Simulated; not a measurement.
## BaCd3Sn2: phonons across the zone

Level of theory: DFT PBE, scalar-relativistic, plane waves, PAW. Cutoff 420 eV, 6×6×8 k-points (Γ-centred), Fermi-Dirac smearing of 0.15 eV. No spin polarisation. Phonons by linear response, acoustic sum rule imposed.

The cell, relaxed at this level:
```
CELL_PARAMETERS angstrom
6.46786 0.00000 0.00000
-3.23393 5.60133 0.00000
0.00000 0.00000 4.92942
ATOMIC_POSITIONS crystal
Ba 0.00000 0.00000 0.50000
Cd 0.50000 0.00000 0.00000
Cd 0.00000 0.50000 0.00000
Cd 0.50000 0.50000 0.00000
Sn 0.66667 0.33333 0.50000
Sn 0.33333 0.66667 0.50000
```

It was reached by relaxing an invented guess, and it needn't be the stable form of this composition. In a metal, frequencies and elastic constants depend on the k mesh and the smearing, soft modes and shear constants most. Spin–orbit coupling is left out, which matters for heavy elements. The q mesh is coarse, so values between its points are rough.

Force constants from linear response on a 1×1×2 q mesh.

Path: Γ–M–K–Γ–A–L–H–A | L–M | H–K. Only the points of the 1×1×2 mesh were computed; the rest is interpolation, which is rough on so few points. At q = (0.000, 0.000, -0.500) a computed mode is imaginary, 34i cm⁻¹, so the cell is unstable at this level. Distance along the path (Å⁻¹), then the branches (cm⁻¹, negative for imaginary):
```
0.000  0 0 0 17 26 26 48 49 61 61 67 67 82 82 97 97 115 132
0.140  7 10 15 18 27 27 47 48 61 61 68 68 82 85 96 96 114 131
0.280  14 18 18 24 29 32 41 47 59 60 70 70 82 93 94 96 111 127
0.421  19 20 21 25 33 34 43 46 57 60 70 72 82 91 96 101 108 123
0.561  19 22 25 25 30 35 45 47 56 61 68 73 82 90 96 105 106 120
0.642  19 22 25 25 30 35 45 48 57 61 68 73 82 90 97 105 105 119
0.723  20 22 25 26 30 34 44 51 57 62 67 71 82 90 98 104 107 118
0.804  20 21 25 27 30 34 43 54 57 64 67 69 82 89 99 103 110 116
0.885  21 21 25 28 28 34 43 56 56 65 67 67 82 89 101 101 113 113
1.047  20 21 23 25 33 33 44 49 57 62 68 70 82 90 97 105 106 120
1.208  16 19 19 25 30 36 39 46 58 61 69 71 82 93 95 96 110 126
1.370  8 11 17 18 27 27 46 48 60 61 68 69 82 86 96 96 114 130
1.532  0 0 0 17 26 26 48 49 61 61 67 67 82 82 97 97 115 132
1.692  11 11 17 23 28 28 49 49 50 50 68 68 88 88 96 96 118 129
1.851  17 17 17 27 27 34 34 44 47 52 69 69 92 92 96 96 119 126
2.010  -25 -25 16 19 19 41 41 44 52 68 72 72 86 86 101 101 105 134
2.170  -34 -34 16 19 19 43 43 43 52 75 75 81 81 85 89 102 102 137
2.310  -33 -32 17 20 20 43 44 45 52 71 75 78 80 90 91 102 103 136
2.450  -32 -24 17 22 22 44 44 49 52 64 73 74 76 93 99 102 103 133
2.590  -30 9 17 24 25 41 46 53 55 58 69 71 74 95 101 103 107 128
2.731  -29 17 25 25 26 36 48 53 54 60 66 67 73 96 101 104 111 125
2.811  -29 17 24 25 27 36 48 53 54 59 66 67 73 96 101 104 111 125
2.892  -27 18 22 26 28 36 49 52 54 58 66 67 72 97 100 104 113 124
2.973  -26 19 21 28 29 35 49 52 54 58 66 66 72 98 100 104 116 122
3.054  -25 20 20 30 32 32 50 50 53 58 66 66 72 99 99 104 119 119
3.216  -27 18 18 22 28 40 47 52 56 56 67 69 73 96 100 104 111 125
3.378  -30 -21 17 21 24 44 45 50 52 62 71 74 75 94 102 102 103 131
3.540  -33 -31 17 20 20 43 44 45 52 70 75 78 79 91 92 102 103 136
3.702  -34 -34 16 19 19 43 43 43 52 75 75 81 81 85 89 102 102 137
3.782  -28 17 22 25 26 33 50 54 56 58 66 67 75 95 100 103 112 125
3.941  -4 13 18 18 26 28 50 50 62 62 67 71 81 88 96 100 116 123
4.100  12 16 19 21 27 41 42 47 59 68 68 70 86 90 93 94 117 119
4.260  19 22 22 24 29 36 45 50 55 62 68 72 84 90 96 101 110 120
4.339  -25 20 20 30 32 32 50 50 53 58 66 66 72 99 99 104 119 119
4.499  -16 19 19 23 23 31 52 52 59 59 66 66 76 95 95 102 119 119
4.658  11 11 20 21 21 39 44 49 66 66 68 68 83 91 91 97 118 118
4.817  19 19 22 22 24 37 44 56 62 62 67 67 87 89 96 96 116 116
4.977  21 21 25 28 28 34 43 56 56 65 67 67 82 89 101 101 113 113
```

Timing: the PBE phonon run behind this took 4.2 min on 4 threads of Intel Xeon at 2.7 GHz, with a peak memory of 2.2 GiB. Launch command: `dft run input.yaml --threads 4 --pin off --max-ram 8192MiB --backend cpu --events-out ev --progress --plain --runs-dir out`. The host was shared with other jobs. The program was a development build.
